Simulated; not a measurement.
# A strain series on ZnO (zincblende): epitaxial in the xy plane

Zincblende ZnO, relaxed with r2SCAN, then strained (epitaxial in the xy plane; changes of length per length, axes as in the cell below) with the atoms relaxed again within the symmetry that is left. Space group F-43m (No. 216), cubic; conventional cell a = 4.553 Å, 11.80 Å³ an atom. Zn has 4 O at 1.97 Å; O has 4 Zn at 1.97 Å. Simulation only: spin-unpolarised, and no claim that this is the phase found in nature.

```
Zn O
1.0
     0.00000    2.27639    2.27639
     2.27639    0.00000    2.27639
     2.27639    2.27639    0.00000
Zn O
1 1
Direct
  0.00000 0.00000 0.00000
  0.25000 0.25000 0.25000
```

Gaps are the least over each mesh (PBE 10×10×10, r2SCAN 10×10×10, HSE06 6×6×6 when unstrained) and the special points, which keep their unstrained names; stress is the change from the unstrained cell, compression positive.

| strain (%) | free normal strain (%) | gap, PBE (eV) | gap, r2SCAN (eV) | gap, HSE06 (eV) | edges, HSE06 | in-plane stress, r2SCAN (GPa) | energy rise, r2SCAN (meV/atom) |
| --- | --- | --- | --- | --- | --- | --- | --- |
| -3.73 | +5.47 | 0.646 | 1.083 | 2.368 | Γ | +4.39 | 11.5 |
| 0.0 | 0.00 | 0.698 | 1.129 | 2.406 | Γ | 0.00 | 0.0 |
| +2.5 | -4.04 | 0.589 | 1.024 | 2.293 | Γ | -2.26 | 4.3 |
| +3.0 | -4.90 | 0.573 | 1.009 | 2.276 | Γ | -2.65 | 6.0 |
| +3.95 | -6.55 | 0.548 | 0.987 | 2.249 | Γ | -3.34 | 10.1 |

Between zero and the nearest strains the slope of the HSE06 gap against strain is +0.010 eV per percent for negative and -0.045 for positive strain; it falls either way, as happens when edge states split or other valleys take over.

The meshes of the hybrids are coarse, so their gaps aren't converged to the digits shown.

Wall time of the runs with 2 atoms in the input: PBE single point (5 runs), 0.89 to 2.2 s each; r2SCAN single point (5 runs), 2.1 to 5.1 s each; HSE06 single point (5 runs), 13 to 42 s each. They ran on 2 to 4 threads of Arm Neoverse V1 (where recorded). This isn't a like-for-like benchmark. Some hosts were shared, so the times are rough. The program was a development build.
